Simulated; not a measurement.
## Formation energy of YZn

```xyz
2
Lattice="3.5787 0.0000 0.0000 0.0000 3.5787 0.0000 0.0000 0.0000 3.5787" Properties=species:S:1:pos:R:3 pbc="T T T"
Y     0.0000    0.0000    0.0000
Zn    1.7894    1.7894    1.7894
```

The cell comes from a relaxation on PAW files under the same functional, begun from a database entry that needn't be the ground state.

Computed with an electronic-structure code; functional PBE, scalar-relativistic. Settings: a Γ-centred 12×12×12 k mesh, Fermi–Dirac smearing of 0.05 eV, no spin polarisation. Methods: LAPW: all electrons, basis error target 0.5 meV/atom; PAW: frozen-core files, cutoff 420 eV.

The elements are taken as Y hcp, Zn hcp, each relaxed on PAW files under the same functional and computed by the same method as the compound; zero-point and thermal terms are left out.

Q: What is the formation energy by LAPW, and how far do the other methods lie from it?

A: -0.368 eV/atom; PAW +0.3 meV/atom. The compound is bound against these elements; other compounds of the system weren't compared.

Q: Give the LAPW value for one formula unit in kJ/mol.

A: -0.368 eV/atom × 2 atoms × 96.485 kJ/(mol·eV) = -71.0 kJ/mol, at zero temperature and without zero-point motion.

Timing: of two timed runs behind this (inputs of 2 atoms), the shorter needed 5.1 s of wall time and the longer 32 s, on one thread of Arm Neoverse V1. Launch command: `dft run input.yaml --threads 1 --pin off --max-ram 2048MiB --backend cpu --events-out ev --progress --plain --runs-dir out`. The hosts were shared, and the program was a development build.
